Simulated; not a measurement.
Level of theory: DFT PBE, scalar-relativistic, plane waves, PAW. Settings: cutoff 420 eV, Γ-centred meshes spaced at most about 0.3 Å⁻¹, and about 0.25 Å⁻¹ or finer for metals (2π included), Gaussian smearing. Spin is collinear.

Each guess is relaxed in cell and atoms at zero pressure, on a coarse mesh first where it starts far from rest and then on a converged one. The steps can't lower the symmetry of the start, but it can rise. Energies are static (0 K, no zero-point motion).

Two unrelaxed guesses for ZnAuC4N4:

Guess 1.

Space group P-43m (No. 215). a = 5.883 Å, b = 5.883 Å, c = 5.883 Å, α = 90.00°, β = 90.00°, γ = 90.00°
| atom | site | symmetry | x | y | z |
| --- | --- | --- | --- | --- | --- |
| Zn | 1b | -43m | 0.5000 | 0.5000 | 0.5000 |
| C | 4e | .3m | 0.1881 | 0.1881 | 0.1881 |
| Au | 1a | -43m | 0.0000 | 0.0000 | 0.0000 |
| N | 4e | .3m | 0.3030 | 0.3030 | 0.3030 |

Guess 2.

Space group P-43m (No. 215). a = 5.883 Å, b = 5.883 Å, c = 5.883 Å, α = 90.00°, β = 90.00°, γ = 90.00°
```tsv
atom	site	symmetry	x	y	z
Zn	1a	-43m	0.0000	0.0000	0.0000
C	4e	.3m	0.1881	0.1881	0.1881
Au	1b	-43m	0.5000	0.5000	0.5000
N	4e	.3m	0.3030	0.3030	0.3030
```

Question: Where do they end, and which end is lower?

Answer: Guess 1 ends lower, by 149 meV/atom. Guess 1: P-43m at 20.4 Å³/atom → P-43m at 21.9 Å³/atom; Guess 2: P-43m at 20.4 Å³/atom → P-43m at 23.1 Å³/atom. The shortest distance is 1.17 Å (C–N) in the end of guess 1 and 1.17 Å (C–N) in the end of guess 2. End of guess 1. Conventional cell: a = 6.028 Å. Zn is surrounded by 4 N at 1.96 Å; C has 1 N at 1.17 Å and 1 Au at 2.09 Å; around Au lie 4 C at 2.09 Å; N has 1 C at 1.17 Å and 1 Zn at 1.96 Å. End of guess 2. Conventional cell: a = 6.134 Å. Zn has 4 C at 2.01 Å; C is surrounded by 1 N at 1.17 Å and 1 Zn at 2.01 Å; Au is surrounded by 4 N at 2.14 Å; N is surrounded by 1 C at 1.17 Å and 1 Au at 2.14 Å.

Ends held by symmetry can be saddle points. Even the lowest of the cells shown lies +0.54 eV/atom against the elements. These runs have no spin–orbit coupling, which can matter for Au. Another magnetic order may lie lower. Some structure types and database cells were kept out of the candidates from the start, so a known form may be missing.
